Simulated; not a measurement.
Theory: DFT PBE, scalar-relativistic, plane waves, PAW. Several structures of Cs₂Zr₂Ru were relaxed, and the powder pattern of one of them was computed from 10° to 70° in 2θ (λ = 1.5406 Å; lines under 1 % are left out).

Cu Kα1 powder pattern (kinematic, no thermal factors).
```
2θ (°)  relative intensity
 11.80                  42
 13.09                   1
 14.93                   2
 15.83                   7
 17.73                 100
 18.82                  84
 20.02                  59
 22.04                   1
 22.08                   1
 23.62                  43
 23.72                   1
 24.32                  13
 24.41                  11
 24.83                  32
 24.85                  33
 24.98                  35
 25.02                  28
 25.04                  30
 25.29                  39
 25.62                  27
 26.03                   8
 26.09                  10
 26.35                  11
 27.30                   6
 27.74                  58
 27.86                  60
 28.48                  59
 28.57                  58
 28.66                  55
 28.91                  15
 29.30                  34
 29.40                  34
 29.77                   2
 30.12                   8
 30.36                  44
 31.91                   9
 31.97                   9
 31.98                   5
 32.03                   9
 32.12                   4
 32.95                   4
 33.07                   4
 33.25                   4
 33.26                   4
 33.50                  18
 33.53                  19
 34.51                  11
 34.82                  35
 34.87                  34
 35.91                  26
 35.91                  27
 35.98                  26
 36.03                   2
 36.05                  18
 36.08                  11
 36.22                  10
 36.79                   2
 36.94                   1
 37.28                   6
 37.42                   6
 38.18                   1
 38.27                   6
 38.65                   6
 38.66                   1
 38.75                   1
 38.85                   6
 39.98                   1
 40.23                  26
 40.33                  28
 40.36                   2
 40.38                  10
 40.69                   1
 41.93                   3
 42.02                  24
 42.13                   3
 42.16                  16
 42.18                  25
 42.19                  32
 42.27                   2
 42.28                   3
 42.75                  17
 43.05                   5
 43.26                  67
 43.67                   8
 43.72                   6
 44.03                  31
 44.16                  29
 44.17                  34
 44.18                  35
 44.94                   1
 45.05                   2
 45.78                  13
 45.87                   6
 45.96                   3
 46.12                   3
 46.28                  25
 46.41                  25
 47.02                   8
 47.17                   7
 47.50                   7
 47.59                  11
 47.62                   7
 47.66                   9
 47.73                   9
 47.76                  10
 48.03                   6
 48.16                   6
 48.17                   2
 48.25                   2
 48.54                   1
 48.80                   4
 49.79                   5
 49.95                   6
 50.51                   4
 50.68                   6
 50.76                   6
 50.77                   6
 50.93                   3
 50.97                   4
 51.25                   8
 51.33                   1
 51.39                   2
 51.48                   4
 51.66                   4
 51.87                   1
 51.91                   1
 51.93                  13
 52.66                  10
 52.71                   2
 52.77                   3
 52.77                   9
 52.97                   2
 52.99                   4
 53.01                   4
 53.17                   4
 53.46                   7
 53.55                   2
 53.64                   7
 53.66                   9
 53.67                   2
 53.87                   8
 53.95                  12
 53.95                  14
 54.14                   3
 54.51                   3
 54.63                   3
 54.72                   2
 54.86                   2
 55.09                   7
 56.36                   3
 56.59                   2
 57.05                   6
 57.31                   6
 57.33                   8
 57.44                   5
 57.48                   1
 57.51                   8
 57.57                   7
 57.62                   4
 57.68                   5
 57.80                   5
 58.75                   7
 58.78                   3
 58.83                   3
 58.88                  11
 58.92                   5
 58.93                  10
 59.10                   2
 59.11                   6
 59.11                   2
 59.37                   2
 59.40                   1
 59.51                   2
 59.56                   2
 59.61                   2
 59.80                   2
 60.61                   3
 60.70                   3
 60.85                   3
 60.92                   3
 61.83                   4
 61.85                   5
 61.96                  10
 62.07                  10
 62.14                   4
 62.14                   4
 62.28                   3
 62.38                   5
 62.51                   6
 62.55                   2
 62.61                   6
 62.79                   2
 62.82                   1
 63.55                   3
 63.65                   2
 64.00                   5
 64.68                   4
 64.79                   2
 64.93                   5
 64.96                   2
 65.17                   1
 65.89                   8
 66.44                   3
 66.86                   2
 66.97                   2
 67.06                   2
 67.14                   2
 67.17                   2
 67.33                   5
 67.33                   1
 67.71                   6
 67.75                   3
 68.17                   5
 68.33                   5
 68.64                   2
 68.66                   2
 68.72                   1
 68.75                   2
 69.11                   4
 69.39                   3
 69.81                   5
 69.83                   6
 69.97                   4
```

**Question.** Which structure gives it?
A.

```
Cs Zr Ru
1.0
     4.17980    0.00000    0.00000
    -0.00036    7.05154    0.00000
    -0.06287   -2.59581   14.99230
Cs Zr Ru
4 4 2
Direct
  0.75385 0.15494 0.74856
  0.25450 0.70506 0.87732
  0.24615 0.84506 0.25144
  0.74550 0.29494 0.12268
  0.74925 0.12643 0.45100
  0.24874 0.47669 0.41602
  0.25075 0.87357 0.54900
  0.75126 0.52331 0.58398
  0.74937 0.72722 0.45760
  0.25063 0.27278 0.54240
```

B.

```
Cs Zr Ru
1.0
     4.22418    0.00000    0.00000
    -2.11209    3.65824    0.00000
     0.00000    0.00000   13.59007
Cs Zr Ru
2 2 1
Direct
  0.33333 0.66667 0.67703
  0.66667 0.33333 0.32297
  0.33333 0.66667 0.07736
  0.66667 0.33333 0.92264
  0.00000 0.00000 0.00000
```

C.

```
Cs Zr Ru
1.0
     4.83911    0.00000    0.00000
    -2.41955    4.19079    0.00000
     0.00000    0.00000   12.36678
Cs Zr Ru
2 2 1
Direct
  0.00000 0.00000 0.28418
  0.00000 0.00000 0.71582
  0.33333 0.66667 0.00000
  0.66667 0.33333 0.00000
  0.00000 0.00000 0.00000
```

D.

```
Cs Zr Ru
1.0
     4.40401    0.00000    0.00000
     0.00000    4.40401    0.00000
     0.00000    0.00000   12.00462
Cs Zr Ru
2 2 1
Direct
  0.50000 0.50000 0.48068
  0.00000 0.00000 0.08278
  0.50000 0.00000 0.78486
  0.00000 0.50000 0.78486
  0.50000 0.50000 0.89960
```

**Answer.** A. Its strongest line, at 2θ = 17.73°, has d = λ/(2 sin θ) = 4.997 Å and is the (0 0 3) reflection of the conventional P-1 cell with a = 4.180 Å, b = 7.052 Å, c = 15.215 Å, α = 99.8°, β = 90.2°, γ = 90.0°. The others have their strongest lines at 27.7° (B); 21.2° (C); 32.4° (D).

The cells needn't be stable.
